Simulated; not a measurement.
Theory: DFT PBE, scalar-relativistic, plane waves, PAW. Settings: cutoff 420 eV, Γ-centred meshes spaced at most about 0.3 Å⁻¹, and about 0.25 Å⁻¹ or finer for metals (2π included), Gaussian smearing. No spin polarisation.

All energies are static (0 K, no zero-point motion).

Question: Which of these relaxed structures of Ta₂NbO₄ is the lowest in energy?
A.

```
Ta Nb O
1.0
     5.08310    0.00000    0.00000
     0.00000    2.80654    0.00000
    -1.10631    0.00000    5.67286
Ta Nb O
2 1 4
Direct
  0.50000 0.00000 0.00000
  0.50000 0.50000 0.50000
  0.00000 0.50000 0.00000
  0.75692 0.00000 0.72564
  0.73713 0.50000 0.25840
  0.24308 0.00000 0.27436
  0.26287 0.50000 0.74160
```

B.

```
Ta Nb O
1.0
     3.21624   -3.68081    0.00000
     3.21624    3.68081    0.00000
    -2.60864    0.00000    4.25572
Ta Nb O
2 1 4
Cartesian
  1.8268 2.0178 1.9511
  1.8268 -2.0178 1.9511
  0.5063 0.0000 0.2031
  0.2560 -2.2445 3.0840
  4.9002 0.0000 0.8882
  0.2560 2.2445 3.0840
  1.8994 0.0000 1.6057
```

C.

```
Ta Nb O
1.0
     5.13348    0.00000    0.00000
     0.00000    3.71819    2.94036
     0.00000   -3.71819    2.94036
Ta Nb O
2 1 4
Cartesian
  2.5667 1.3417 1.8637
  2.5667 -1.3417 1.8637
  0.0000 0.0000 3.0654
  3.8342 -1.4945 3.4500
  1.2992 1.4945 3.4500
  3.8342 1.4945 3.4500
  1.2992 -1.4945 3.4500
```

Answer: C. The next of these, A, lies 34 meV/atom higher. Forms: C Amm2; A P2/m; B Cm. Counting O atoms around Nb and Ta (those within 1.25 times the shortest such distance or 1.15 times the sum of covalent radii): C has Ta 4, Nb 4; A has Ta 6, Nb 6; B has Ta 4, Nb 4. All come from invented guesses.

These runs have no spin–orbit coupling, which can matter for Ta. In Amm2, P2/m, Cm an odd number of electrons in the primitive cell allows no gap without spin; a larger cell or a magnetic state could open one. A magnetic state wasn't ruled out in cells without spin, among them Amm2, P2/m, Cm. Cells relaxed within their symmetry can be saddle points. Some types were kept out of the candidates beforehand, so the set may lack a known form.
